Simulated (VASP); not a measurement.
# AlH3 (P4/mbm) in VASP: notebook

The runs below take AlH3 through single point, relaxation of cell and atoms, with PBE.

Program: VASP 6.6.1. These are calculated values, not measurements. Logs are shortened: lines on timing, memory, paths and dates and some standing lists are left out, and cuts for length are marked.

## (1) The crystal as given

It takes space group P4/mbm (No. 127, tetragonal). Conventional cell: a = 4.717 Å, b = 4.717 Å, c = 3.430 Å, α = 90.00°, β = 90.00°, γ = 90.00°. Al (site symmetry 4/m) is surrounded by 6 H at 1.71 to 1.72 Å. H (site symmetry m2m) is surrounded by 2 Al at 1.72 Å. H (site symmetry 4/m) has 2 Al at 1.71 Å as nearest neighbours.

The cell was built by a generator and needn't be a form met in nature.

## (2) Single point, PBE

INCAR reads:

```
ALGO = Normal
EDIFF = 1E-6
ENCUT = 520
GGA = PE
ISIF = 2
ISMEAR = 0
LASPH = T
LCHARG = F
LREAL = F
LWAVE = F
NBANDS = 16
NELM = 60
PREC = Accurate
SIGMA = 0.02
```

KPOINTS reads:

```
k-points
0
Gamma
  6 6 8
```

POSCAR reads:

```
AlH3
1.0
    4.7174199544      0.0000000000      0.0000000000
    0.0000000000      4.7174199544      0.0000000000
    0.0000000000      0.0000000000      3.4297911917
Al H
2 6
Direct
    0.5000000000      0.5000000000      0.0000000000
    0.0000000000      0.0000000000      0.0000000000
    0.8117695608      0.3117695608      0.0000000000
    0.6882304392      0.8117695608      0.0000000000
    0.5000000000      0.5000000000      0.5000000000
    0.1882304392      0.6882304392      0.0000000000
    0.3117695608      0.1882304392      0.0000000000
    0.0000000000      0.0000000000      0.5000000000
```

Potentials or basis: VASP PAW PBE potentials, release 64 (Al, H).

The run is started by

```bash
$ cat potpaw_PBE.64/Al/POTCAR potpaw_PBE.64/H/POTCAR > POTCAR
$ mpirun -np 1 vasp_std > vasp.out
```

OUTCAR:

```text
EDIFF = 1E-6
   ENCUT = 520
   GGA = PE
   ISIF = 2
   ISMEAR = 0
   LASPH = T
   LREAL = F
   NELM = 60
   PREC = Accurate

 ion  position               nearest neighbor table
   1  0.500  0.500  0.000-   5 1.71   5 1.71   3 1.72   6 1.72   7 1.72   4 1.72   2 3.34   2 3.34
                             2 3.34   2 3.34
   2  0.000  0.000  0.000-   8 1.71   8 1.71   6 1.72   7 1.72   3 1.72   4 1.72   1 3.34   1 3.34
                             1 3.34   1 3.34
   3  0.812  0.312  0.000-   1 1.72   2 1.72
   4  0.688  0.812  0.000-   1 1.72   2 1.72
   5  0.500  0.500  0.500-   1 1.71   1 1.71
   6  0.188  0.688  0.000-   1 1.72   2 1.72
   7  0.312  0.188  0.000-   1 1.72   2 1.72
   8  0.000  0.000  0.500-   2 1.71   2 1.71

  LATTYP: Found a simple tetragonal cell.
 ALAT       =     4.7174199544
 C/A-ratio  =     0.7270480951

  Lattice vectors:

 A1 = (   4.7174199544,   0.0000000000,   0.0000000000)
 A2 = (   0.0000000000,   4.7174199544,   0.0000000000)
 A3 = (   0.0000000000,   0.0000000000,   3.4297911917)

Analysis of symmetry for initial positions (statically):
=====================================================================
 Subroutine PRICEL returns:
 Original cell was already a primitive cell.

 Routine SETGRP: Setting up the symmetry group for a
 simple tetragonal supercell.

 Subroutine GETGRP returns: Found 16 space group operations
 (whereof  8 operations were pure point group operations)
 out of a pool of 16 trial point group operations.

The static configuration has the point symmetry C_4h.
 The point group associated with its full space group is D_4h.

Analysis of symmetry for dynamics (positions and initial velocities):
=====================================================================
 Subroutine PRICEL returns:
 Original cell was already a primitive cell.

 Routine SETGRP: Setting up the symmetry group for a
 simple tetragonal supercell.

 Subroutine GETGRP returns: Found 16 space group operations
 (whereof  8 operations were pure point group operations)
 out of a pool of 16 trial point group operations.

The dynamic configuration has the point symmetry C_4h.
 The point group associated with its full space group is D_4h.

 Subroutine INISYM returns: Found 16 space group operations
 (whereof  8 operations are pure point group operations),
 and found     1 'primitive' translations

----------------------------------------------------------------------------------------

                                     Primitive cell

  volume of cell :      76.3267

  direct lattice vectors                    reciprocal lattice vectors
     4.717419954  0.000000000  0.000000000     0.211980279  0.000000000  0.000000000
     0.000000000  4.717419954  0.000000000     0.000000000  0.211980279  0.000000000
     0.000000000  0.000000000  3.429791192     0.000000000  0.000000000  0.291562939

  length of vectors
     4.717419954  4.717419954  3.429791192     0.211980279  0.211980279  0.291562939

  position of ions in fractional coordinates (direct lattice)
     0.500000000  0.500000000  0.000000000
     0.000000000  0.000000000  0.000000000
     0.811769561  0.311769561  0.000000000
     0.688230439  0.811769561  0.000000000
     0.500000000  0.500000000  0.500000000
     0.188230439  0.688230439  0.000000000
     0.311769561  0.188230439  0.000000000
     0.000000000  0.000000000  0.500000000

  ion indices of the primitive-cell ions
   primitive index   ion index
                 1           1
                 2           2
                 3           3
                 4           4
                 5           5
                 6           6
                 7           7
                 8           8

----------------------------------------------------------------------------------------

 KPOINTS: k-points

Automatic generation of k-mesh.
 Grid dimensions read from file:
 generate k-points for:    6    6    8

 Generating k-lattice:

  Cartesian coordinates                     Fractional coordinates (reciprocal lattice)
     0.035330047  0.000000000  0.000000000     0.166666667  0.000000000  0.000000000
     0.000000000  0.035330047  0.000000000     0.000000000  0.166666667  0.000000000
     0.000000000  0.000000000  0.036445367     0.000000000  0.000000000  0.125000000

  Length of vectors
     0.035330047  0.035330047  0.036445367

  Shift w.r.t. Gamma in fractional coordinates (k-lattice)
     0.000000000  0.000000000  0.000000000

 Subroutine IBZKPT returns following result:
 ===========================================

 Found     50 irreducible k-points:

 Following reciprocal coordinates:
            Coordinates               Weight
  0.000000  0.000000  0.000000      1.000000
  0.166667  0.000000  0.000000      4.000000
  0.333333  0.000000  0.000000      4.000000
  0.500000  0.000000  0.000000      2.000000
  0.166667  0.166667  0.000000      4.000000
  0.333333  0.166667  0.000000      8.000000
[... 16 lines left out ...]
  0.333333  0.000000  0.250000      8.000000
  0.500000  0.000000  0.250000      4.000000
 [... further k-points ...]
   k-points           NKPTS =     50   k-points in BZ     NKDIM =     50   number of bands    NBANDS=     16
   number of dos      NEDOS =    301   number of ions     NIONS =      8
   total plane-waves  NPLWV =  36288
   dimension x,y,z NGX =    36 NGY =   36 NGZ =   28
   dimension x,y,z NGXF=    72 NGYF=   72 NGZF=   56
   ions per type =               2   6
   NGX,Y,Z   is equivalent  to a cutoff of  12.69, 12.69, 13.57 a.u.
   NGXF,Y,Z  is equivalent  to a cutoff of  25.37, 25.37, 27.14 a.u.
 SYSTEM =  unknown system
   PREC   = accura    normal or accurate (medium, high low for compatibility)
   ISTART =      0    job   : 0-new  1-cont  2-samecut
   ICHARG =      2    charge: 1-file 2-atom 10-const
   ISPIN  =      1    spin polarized calculation?
   LNONCOLLINEAR =      F non collinear calculations
   LSORBIT =      F    spin-orbit coupling
   LASPH  =      T    aspherical Exc in radial PAW
   ENCUT  =  520.0 eV  38.22 Ry    6.18 a.u.   8.77  8.77  6.38*2*pi/ulx,y,z
   NELM   =     60;   NELMIN=  2; NELMDL= -5     # of ELM steps
   EDIFF  = 0.1E-05   stopping-criterion for ELM
   LREAL  =      F    real-space projection
   EDIFFG = 0.1E-04   stopping-criterion for IOM
   NSW    =      0    number of steps for IOM
   IBRION =     -1    ionic relax: 0-MD 1-quasi-New 2-CG
   NFREE  =      0    steps in history (QN), initial steepest desc. (CG)
   ISIF   =      2    stress and relaxation
   ISYM   =      2    0-nonsym 1-usesym 2-fastsym
   POTIM  = 0.5000    time-step for ionic-motion
   TEBEG  =    0.0;   TEEND  =   0.0 temperature during run
   PSTRESS=    0.0 pullay stress
   NELECT =      12.0000    total number of electrons
   NUPDOWN=      -1.0000    fix difference up-down
   EMIN   =  10.00;   EMAX   =-10.00  energy-range for DOS
   EFERMI =   0.00;   METHOD = LEGACY
   ISMEAR =     0;   SIGMA  =   0.02  broadening in eV -4-tet -1-fermi 0-gaus
   EFERMI_NEDOS =   21; number of points for ismear=-14 and -15
   IALGO  =     38    algorithm
   IMIX   =      4    mixing-type and parameters
     AMIX     =   0.40;   BMIX     =  1.00
     AMIX_MAG =   1.60;   BMIX_MAG =  1.00
  volume/ion in A,a.u.               =       9.54        64.38
  Fermi-wavevector in a.u.,A,eV,Ry     =   0.883574  1.669713 10.622113  0.780703
  Thomas-Fermi vector in A             =   2.004358
   LORBIT       =      0    0 simple, 1 ext, 2 COOP (PROOUT), +10 PAW based schemes
   GGA     = PE    functional components
   LHFCALC =     F    Hartree Fock is set to
   AEXX    =    0.0000 exact exchange contribution
   IVDW    =     0    specifies the selected vdW correction
   LEPSILON=     F    determine dielectric tensor
   LRPA    =     F    only Hartree local field effects (RPA)
 non-spin polarized calculation
 Gauss-broadening in eV      SIGMA  =   0.02
  energy-cutoff  :      520.00
  volume of cell :       76.33
 maximum number of plane-waves:      2076
 NGX is ok and might be reduce to    36
   NGX = 17   NGY = 17   NGZ = 13

 number of electron      12.0000003 magnetization

 Free energy of the ion-electron system (eV)
  ---------------------------------------------------
  ext. energy  EPLUGINS =         0.00000000
  ---------------------------------------------------
  free energy    TOTEN  =       -27.74254456 eV

  energy without entropy =      -27.74254456  energy(sigma->0) =      -27.74254456

 E-fermi :   0.9905     XC(G=0):  -8.1198

 val. band max:        0.8981154874   @ k =   0.5000   0.5000   0.0000
 cond. band min:       1.6946671692   @ k =   0.0000   0.0000   0.5000
 fundamental gap:      0.7965516818
 Fermi energy:         0.9905148422

 k-point     1 :       0.0000    0.0000    0.0000
  band No.  band energies     occupation
      1      -8.0501      2.00000
      2      -3.7518      2.00000
      3      -2.7194      2.00000
      4      -2.7194      2.00000
      5      -0.1610      2.00000
      6       0.2848      2.00000
[... 8 lines left out ...]
     15      12.7453      0.00000
     16      13.0438      0.00000

 k-point     2 :       0.1667    0.0000    0.0000
  band No.  band energies     occupation
      1      -7.8912      2.00000
      2      -4.5325      2.00000
      3      -2.5853      2.00000
      4      -2.1390      2.00000
      5      -0.2993      2.00000
      6       0.1677      2.00000
[... 8 lines left out ...]
     15      12.9330      0.00000
     16      13.2183      0.00000

 k-point     3 :       0.3333    0.0000    0.0000
  band No.  band energies     occupation
      1      -7.4208      2.00000
      2      -5.6603      2.00000
      3      -2.1997      2.00000
      4      -1.5075      2.00000
      5      -0.7232      2.00000
      6      -0.1717      2.00000
[... 8 lines left out ...]
     15      13.4286      0.00000
     16      13.7258      0.00000

 k-point     4 :       0.5000    0.0000    0.0000
  band No.  band energies     occupation
      1      -6.6610      2.00000
      2      -6.6610      2.00000
      3      -1.6451      2.00000
      4      -1.6451      2.00000
      5      -0.6467      2.00000
      6      -0.6467      2.00000
[... 8 lines left out ...]
     15      14.0738      0.00000
     16      14.0738      0.00000

 k-point     5 :       0.1667    0.1667    0.0000
  band No.  band energies     occupation
      1      -7.7350      2.00000
      2      -4.7930      2.00000
      3      -3.1134      2.00000
      4      -1.3598      2.00000
      5      -0.8071      2.00000
      6       0.3756      2.00000
[... 8 lines left out ...]
     15      12.6711      0.00000
     16      13.0437      0.00000

 k-point     6 :       0.3333    0.1667    0.0000
  band No.  band energies     occupation
      1      -7.2745      2.00000
      2      -5.6183      2.00000
      3      -3.0326      2.00000
      4      -1.6547      2.00000
      5      -0.5545      2.00000
      6       0.3701      2.00000
[... 8 lines left out ...]
     15      12.4824      0.00000
     16      13.4933      0.00000
[... 267 lines left out ...]
 k-point    21 :       0.0000    0.0000    0.2500
  band No.  band energies     occupation
      1      -7.4277      2.00000
      2      -3.1417      2.00000
      3      -2.4347      2.00000
      4      -2.4347      2.00000
      5      -1.7135      2.00000
      6       0.0388      2.00000
[... 8 lines left out ...]
     15      12.8641      0.00000
     16      14.1081      0.00000

 k-point    22 :       0.1667    0.0000    0.2500
  band No.  band energies     occupation
      1      -7.2684      2.00000
      2      -3.9271      2.00000
      3      -2.3052      2.00000
      4      -1.9729      2.00000
      5      -1.6602      2.00000
      6      -0.1061      2.00000
[... 8 lines left out ...]
     15      12.8413      0.00000
     16      13.7096      0.00000

 k-point    23 :       0.3333    0.0000    0.2500
  band No.  band energies     occupation
      1      -6.7972      2.00000
      2      -5.0404      2.00000
      3      -1.9430      2.00000
      4      -1.6343      2.00000
      5      -1.5240      2.00000
      6      -0.5953      2.00000
[... 8 lines left out ...]
     15      11.7933      0.00000
     16      12.4967      0.00000

 k-point    24 :       0.5000    0.0000    0.2500
  band No.  band energies     occupation
      1      -6.0371      2.00000
      2      -6.0371      2.00000
      3      -1.5911      2.00000
      4      -1.5911      2.00000
      5      -1.2141      2.00000
      6      -1.2141      2.00000
[... 8 lines left out ...]
     15      11.7971      0.00000
     16      11.7971      0.00000

 [... further k-points ...]

------------------------ aborting loop because EDIFF is reached ----------------------------------------

  FORCE on cell =-STRESS in cart. coord.  units (eV):
  Direction    XX          YY          ZZ          XY          YZ          ZX
  --------------------------------------------------------------------------------------
  -------------------------------------------------------------------------------------
  Total       -0.1133897     -0.1133897     -0.0724600      0.0000000      0.0000000      0.0000000
  in kB       -2.3801678     -2.3801678     -1.5210102      0.0000000      0.0000000      0.0000000
  external PRESSURE =      -2.0937819 kB  Pullay stress =       0.0000000 kB

 VOLUME and BASIS-vectors are now :
 -----------------------------------------------------------------------------
  energy-cutoff  :      520.00
  volume of cell :       76.33
      direct lattice vectors                 reciprocal lattice vectors
     4.717419954  0.000000000  0.000000000     0.211980279  0.000000000  0.000000000
     0.000000000  4.717419954  0.000000000     0.000000000  0.211980279  0.000000000
     0.000000000  0.000000000  3.429791192     0.000000000  0.000000000  0.291562939

 POSITION                                       TOTAL-FORCE (eV/Angst)
 -----------------------------------------------------------------------------------
      2.35871      2.35871      0.00000         0.000000      0.000000      0.000000
      0.00000      0.00000      0.00000         0.000000      0.000000      0.000000
      3.82946      1.47075      0.00000        -0.002635     -0.002635     -0.000000
      3.24667      3.82946      0.00000         0.002635     -0.002635     -0.000000
      2.35871      2.35871      1.71490         0.000000      0.000000      0.000000
      0.88796      3.24667      0.00000         0.002635      0.002635      0.000000
      1.47075      0.88796      0.00000        -0.002635      0.002635      0.000000
      0.00000      0.00000      1.71490         0.000000      0.000000      0.000000
 -----------------------------------------------------------------------------------
    total drift:                               -0.000000      0.000000     -0.000000

  FREE ENERGIE OF THE ION-ELECTRON SYSTEM (eV)
  ---------------------------------------------------
  free  energy   TOTEN  =       -27.7425445628 eV

  energy  without entropy=      -27.7425445628  energy(sigma->0) =      -27.74254456
```

Run time: 29 s. Hardware: 1 thread of AMD EPYC 9R45 (Zen 5), shared host; peak memory 0.16 GiB.

Results:

| Quantity | Value |
| --- | --- |
| Free energy | -27.7425 eV |
| Pressure | -0.2 GPa |
| Largest force | 0.004 eV/Å |
| Band gap on the k mesh | 0.80 eV, indirect (least direct gap 1.44 eV) |

Forces in eV/Å, atoms in the order of the input:
```
Al   0.000  0.000  0.000
Al   0.000  0.000  0.000
H   -0.003 -0.003  0.000
H    0.003 -0.003  0.000
H    0.000  0.000  0.000
H    0.003  0.003  0.000
H   -0.003  0.003  0.000
H    0.000  0.000  0.000
```

Stress tensor (GPa, compression positive):
```
-0.24  0.00  0.00
 0.00 -0.24  0.00
 0.00  0.00 -0.15
```

A k mesh can miss the band edges. PBE gaps usually lie below the measured ones, often by a third to a half.

## (3) Single point, PBE

INCAR reads:

```
SYSTEM = AlH3
PREC = Accurate ; ENCUT = 520
EDIFF = 1E-6 ; ISMEAR = 0
SIGMA = 0.02 ; LREAL = .False.
LASPH = .True. ; NELM = 60
ALGO = Fast ; ISIF = 2
LWAVE = .False. ; LCHARG = .False.
GGA = PE ; NBANDS = 16
```

KPOINTS reads:

```
regular mesh
0
Gamma
  6 6 8
  0 0 0
```

POSCAR is that of step 2.

Potentials or basis: VASP PAW PBE potentials, release 64 (Al, H).

The run is started by

```bash
$ cat potpaw_PBE.64/Al/POTCAR potpaw_PBE.64/H/POTCAR > POTCAR
$ mpirun -np 1 vasp_std > vasp.out
```

It took 35 s on 1 thread of AMD EPYC 9R45 (Zen 5), shared host; peak memory 0.17 GiB.

The run converged. Its results:

* Free energy: -27.7425 eV
* Pressure: -0.2 GPa
* Largest force: 0.004 eV/Å
* Band gap on the k mesh: 0.80 eV, indirect (least direct gap 1.44 eV)

Forces on the atoms (eV/Å):
```
Al   0.000  0.000  0.000
Al   0.000  0.000  0.000
H   -0.003 -0.003  0.000
H    0.003 -0.003  0.000
H    0.000  0.000  0.000
H    0.003  0.003  0.000
H   -0.003  0.003  0.000
H    0.000  0.000  0.000
```

Stress tensor (GPa, compression positive):
```
-0.24  0.00  0.00
 0.00 -0.24  0.00
 0.00  0.00 -0.15
```

Levels at points of the mesh, in eV from the valence-band top:
```tsv
k point	band 4	band 5	band 6	band 7	band 8	band 9
(0.00, 0.00, 0.00)	-3.62	-1.06	-0.61	4.84	5.15	5.35
(0.50, 0.00, 0.00)	-2.54	-1.54	-1.54	5.10	5.10	6.35
(0.50, 0.50, 0.00)	-4.82	0.00	0.00	6.72	6.72	7.27
(0.00, 0.00, 0.50)	-3.00	-3.00	-0.64	0.80	5.82	5.82
(0.50, 0.00, 0.50)	-3.91	-1.94	-1.94	3.50	3.50	5.94
(0.50, 0.50, 0.50)	-4.10	-3.80	-3.80	3.96	3.96	6.59
```

(Continued in part 2 of 2.)
